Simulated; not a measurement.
Theory: DFT PBE, scalar-relativistic, plane waves, PAW. Cutoff 420 eV, Γ-centred meshes of about 0.25 Å⁻¹ or finer for metals and 0.3 Å⁻¹ for insulators (2π included), Gaussian smearing. No spin polarisation.

Temperature and zero-point effects are left out.

Two relaxed structures of Al₄Ga₃:

A.

```yaml
crystal:
  lattice:
    - [-1.44581, 1.44581, 14.66002]
    - [1.44581, -1.44581, 14.66002]
    - [1.44581, 1.44581, -14.66002]
  atoms:
    - { symbol: Al, position: [0.14880, 0.14880, 0.00000] }
    - { symbol: Al, position: [0.71642, 0.71642, 0.00000] }
    - { symbol: Al, position: [0.28358, 0.28358, 0.00000] }
    - { symbol: Al, position: [0.85120, 0.85120, 0.00000] }
    - { symbol: Ga, position: [0.57772, 0.57772, 0.00000] }
    - { symbol: Ga, position: [0.42228, 0.42228, 0.00000] }
    - { symbol: Ga, position: [0.00000, 0.00000, 0.00000] }
```

B.

```yaml
crystal:
  lattice:
    - [1.45651, 0.84092, 16.63572]
    - [-1.45651, 0.84092, 16.63572]
    - [0.00000, -1.68183, 16.63572]
  atoms:
    - { symbol: Al, position: [0.43102, 0.43102, 0.43102] }
    - { symbol: Al, position: [0.14365, 0.14365, 0.14365] }
    - { symbol: Al, position: [0.85635, 0.85635, 0.85635] }
    - { symbol: Al, position: [0.56898, 0.56898, 0.56898] }
    - { symbol: Ga, position: [0.71698, 0.71698, 0.71698] }
    - { symbol: Ga, position: [0.00000, 0.00000, 0.00000] }
    - { symbol: Ga, position: [0.28302, 0.28302, 0.28302] }
```

Question: Which is lower in energy, and by how much?

Answer: They are level within the accuracy (3 meV/atom apart, with B the lower in these runs). A has Al and Ga ordered on fcc sites, space group I4/mmm (No. 139), 17.5 Å³/atom and no gap on its mesh; B has Al and Ga ordered on fcc sites, space group R-3m (No. 166), 17.5 Å³/atom and no gap. In A, around Al on its first site lie 8 Al at 2.85–2.89 Å and 4 Ga at 2.92 Å; around Al on its second site lie 12 Al at 2.84–2.89 Å; Ga on a site of symmetry 4mm has 8 Ga at 2.89–3.06 Å and 4 Al at 2.92 Å; 1 more site not described. In B, Al on its first site is surrounded by 9 Al at 2.84–2.91 Å and 3 Ga at 2.90 Å; Al on its second site has 12 Al at 2.84–2.91 Å; Ga on a site of symmetry 3m has 3 Al at 2.90 Å and 9 Ga at 2.91–3.02 Å; 1 more site not described. Both come from trial cells of a structure search.

For metals, differences of a few meV/atom aren't resolved. With atoms moved at random, A came back. B had no clear such test and can be a saddle point.

Cost: of two of the runs behind this (PBE cell relaxation; inputs of 7 atoms), the shorter took 2.4 min of wall time and the longer 2.9 min, on one thread of Intel Xeon 6975P-C (Granite Rapids). Launch command: `dft run input.yaml --threads 1 --pin off --max-ram 2560MiB --backend cpu --events-out ev --progress --plain --runs-dir out`. The hosts were shared, so the times are rough. The program was a development build.
